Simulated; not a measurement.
The calculation used an electronic-structure code, DFT PBE, scalar-relativistic, plane waves, PAW. All cells share a 420 eV cutoff and Γ-centred k meshes spaced about 0.3 Å⁻¹ or finer (0.25 for metals, 2π included). No spin polarisation.

All energies are static (0 K, no zero-point motion).

Compare these two cells of Si2As3, each relaxed at this level.

A.

```cif
data_structure
_symmetry_space_group_name_H-M 'R-3m:H'
_symmetry_Int_Tables_number 166
_cell_length_a 3.6966
_cell_length_b 3.6966
_cell_length_c 23.6775
_cell_angle_alpha 90.000
_cell_angle_beta 90.000
_cell_angle_gamma 120.000
_cell_volume 280.20
loop_
_atom_site_label
_atom_site_type_symbol
_atom_site_symmetry_multiplicity
_atom_site_Wyckoff_symbol
_atom_site_fract_x
_atom_site_fract_y
_atom_site_fract_z
_atom_site_occupancy
Si1 Si 6 c 0.66667 0.33333 0.73483 1
As1 As 6 c 0.00000 0.00000 0.78840 1
As2 As 3 a 0.00000 0.00000 0.00000 1
```

B.

```cif
data_structure
_symmetry_space_group_name_H-M 'P-3m1'
_symmetry_Int_Tables_number 164
_cell_length_a 3.6799
_cell_length_b 3.6799
_cell_length_c 22.7164
_cell_angle_alpha 90.000
_cell_angle_beta 90.000
_cell_angle_gamma 120.000
_cell_volume 266.41
loop_
_atom_site_label
_atom_site_type_symbol
_atom_site_symmetry_multiplicity
_atom_site_Wyckoff_symbol
_atom_site_fract_x
_atom_site_fract_y
_atom_site_fract_z
_atom_site_occupancy
Si1 Si 2 c 0.00000 0.00000 0.74629 1
Si2 Si 2 c 0.00000 0.00000 0.64222 1
As1 As 2 d 0.33333 0.66667 0.03019 1
As2 As 2 d 0.33333 0.66667 0.79499 1
As3 As 2 d 0.33333 0.66667 0.59354 1
```

Question: Which form is favoured at zero pressure, and by what margin per atom?

Answer: B is lower, by 202 meV/atom. A has the tetradymite type, space group R-3m (No. 166), 18.7 Å³/atom and no gap on its mesh; B has space group P-3m1 (No. 164), 26.6 Å³/atom and a gap of 1.00 eV. Counting As atoms around Si (those within 1.25 times the shortest such distance or 1.15 times the sum of covalent radii, 1.27 where that leaves under three), A has Si 6 and B has Si 3. B holds Si–Si pairs (shortest 2.36 Å) and As–As nets (shortest 2.53 Å); in A the shortest Si–Si distance is 3.70 Å and the shortest As–As distance is 3.01 Å. In A, Si is surrounded by 3 As at 2.48 Å and 3 As at 2.68 Å; As on a site of symmetry 3m is surrounded by 3 Si at 2.48 Å; As on a site of symmetry -3m has 6 Si at 2.68 Å. In B, around Si on its first site lie 1 Si at 2.36 Å and 3 As at 2.40 Å; around Si on its second site lie 1 Si at 2.36 Å and 3 As at 2.40 Å; As on its first site has 3 As at 2.53 Å; 2 more sites not described. Both come from trial cells of a structure search.

No dispersion correction is applied, so the spacing and binding between layers, chains or molecules are poorly described (P-3m1), and this can change margins and order among such cells. Kohn–Sham gaps at this level usually fall short of measured ones. In R-3m an odd number of electrons in the primitive cell allows no gap without spin; a larger cell or a magnetic state could open one. With atoms moved at random, B came back. A had no clear such test and can be a saddle point.

Timing: of two of the runs behind this (PBE cell relaxation; inputs of 5 to 10 atoms), the shorter needed 1.9 min of wall time and the longer 6.4 min, on one thread of Intel Xeon at 2.5 GHz (Skylake/Cascade Lake). Launch command: `dft run input.yaml --threads 1 --pin off --max-ram 2560MiB --backend cpu --events-out ev --progress --plain --runs-dir out`. The hosts were shared, and the program was a development build.
